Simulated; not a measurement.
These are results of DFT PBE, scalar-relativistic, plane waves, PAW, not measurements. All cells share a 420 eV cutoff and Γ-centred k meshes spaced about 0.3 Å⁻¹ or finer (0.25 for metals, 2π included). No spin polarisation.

Temperature and zero-point effects are left out.

Two forms of ZrSi₇ were relaxed alike.

A. Space group Fm-3m (No. 225), cubic, a = 7.887 Å. Zr is surrounded by 12 Si at 2.79 Å; Si on a site of symmetry mmm has 10 Si at 2.79 Å and 2 Zr at 2.79 Å; Si on a site of symmetry m-3m is surrounded by 12 Si at 2.79 Å.

B. Space group P4/mmm (No. 123), tetragonal, a = 3.780 Å, c = 8.588 Å. Zr has 4 Si at 2.67 Å and 8 Si at 2.93 Å; around Si on a site of symmetry 4/mmm lie 4 Zr at 2.67 Å and 8 Si at 2.93 Å; around Si on a site of symmetry 2mm lie 10 Si at 2.67–2.93 Å and 2 Zr at 2.93 Å; around Si on a second site of symmetry 4/mmm lie 12 Si at 2.67–2.79 Å; Si on a third site of symmetry 4/mmm is surrounded by 12 Si at 2.67–2.79 Å.

**Question.** Which arrangement of the elements on these sites is preferred, and by what margin?

**Answer.** A is lower, by 13 meV/atom. The two share one framework of sites and differ in which element sits where. A has Zr and Si ordered on fcc sites, space group Fm-3m (No. 225), 15.3 Å³/atom and no gap on its mesh; B has Zr and Si ordered on fcc sites, space group P4/mmm (No. 123), 15.3 Å³/atom and no gap. Counting Si atoms around Zr (those within 1.25 times the shortest such distance or 1.15 times the sum of covalent radii, 1.27 where that leaves under three; a plus sign parts nearer from farther groups), A has Zr 12 and B has Zr 4+8. Even the lower one lies +0.17 eV/atom against the reference forms of the elements (uncorrected), so neither is stable at this level. Both come from trial cells of a structure search, whose lowest cell (P2_1, 16.0 Å³/atom) lies 174 meV/atom below the lower of the two.

For metals, differences of a few meV/atom aren't resolved. Trial moments fell under 0.15 μB along the way in Fm-3m and P4/mmm; another start might hold them. Cells relaxed within their symmetry can be saddle points.

Wall times, where recorded: PBE single point (2 runs, 8 atoms), 2.9 to 4.2 s each on one thread; PBE cell relaxation (3 runs, 8 to 16 atoms), 9.6 to 66 s each on 1 to 4 threads. They ran on AMD EPYC 9R45 (Zen 5). Launch command of the longest: `dft run input.yaml --threads 4 --pin off --max-ram 10240MiB --backend cpu --events-out ev --progress --plain --runs-dir out`. This isn't a like-for-like benchmark. The hosts were shared, so the times are rough. The program was a development build.
